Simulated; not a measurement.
# Sn₃GeSe₄: which arrangement of Sn and Ge?

The calculation used an electronic-structure code, DFT PBE, scalar-relativistic, plane waves, PAW. Settings: cutoff 420 eV, Γ-centred meshes spaced at most about 0.3 Å⁻¹, and about 0.25 Å⁻¹ or finer for metals (2π included), Gaussian smearing. No spin polarisation.

All energies are static (0 K, no zero-point motion). Each row is a relaxed arrangement of Sn and Ge on shared sites of the rock salt type. The column n gives the unlike atoms among the 12 nearest shared sites, averaged over those sites; energies count from the lowest row.

```csv
row,space group,source,atoms,n (of 12),V (Å³/atom),gap on mesh (eV),ΔE (meV/atom)
1,Pm (No. 6),invented,8,5.00,27.25,0,0.0
2,Pm-3m (No. 221),invented,8,6.00,26.62,0,?
3,I4/mmm (No. 139),invented,8,6.00,26.62,0,15.1
```

The cell of row 2:

Space group Pm-3m (No. 221). a = 5.972 Å, b = 5.972 Å, c = 5.972 Å, α = 90.00°, β = 90.00°, γ = 90.00°
```csv
atom,site,symmetry,x,y,z
Sn,3c,4/mm.m,0.5000,0.0000,0.5000
Ge,1a,m-3m,0.0000,0.0000,0.0000
Se,1b,m-3m,0.5000,0.5000,0.5000
Se,3d,4/mm.m,0.0000,0.5000,0.0000
```

Task: Estimate the missing energy, and say where the row ranks.

Result: 19.2 meV/atom, level, within the noise, with row 3, the highest. The energy rises with n on the whole, though n alone doesn't fix it. Row 2: Sn has 6 Se at 2.99 Å; Ge is surrounded by 6 Se at 2.99 Å; Se on a site of symmetry m-3m is surrounded by 6 Sn at 2.99 Å; Se on a site of symmetry 4/mmm is surrounded by 2 Ge at 2.99 Å and 4 Sn at 2.99 Å.

The zero gap of Pm, Pm-3m may come from the functional, which often closes small gaps. Only small cells were tried; in real samples the shared sites are often disordered. Some types were kept out of the candidates beforehand, so the set may lack a known form.

Time and hardware: 4 of the runs behind this (PBE cell relaxation; inputs of 8 atoms) needed 23 s to 6 min of wall time each, on one thread of Intel Xeon 6975P-C (Granite Rapids). Launch command: `dft run input.yaml --threads 1 --pin off --max-ram 2560MiB --backend cpu --events-out ev --progress --plain --runs-dir out`. The hosts were shared, so the times are rough. The program was a development build.
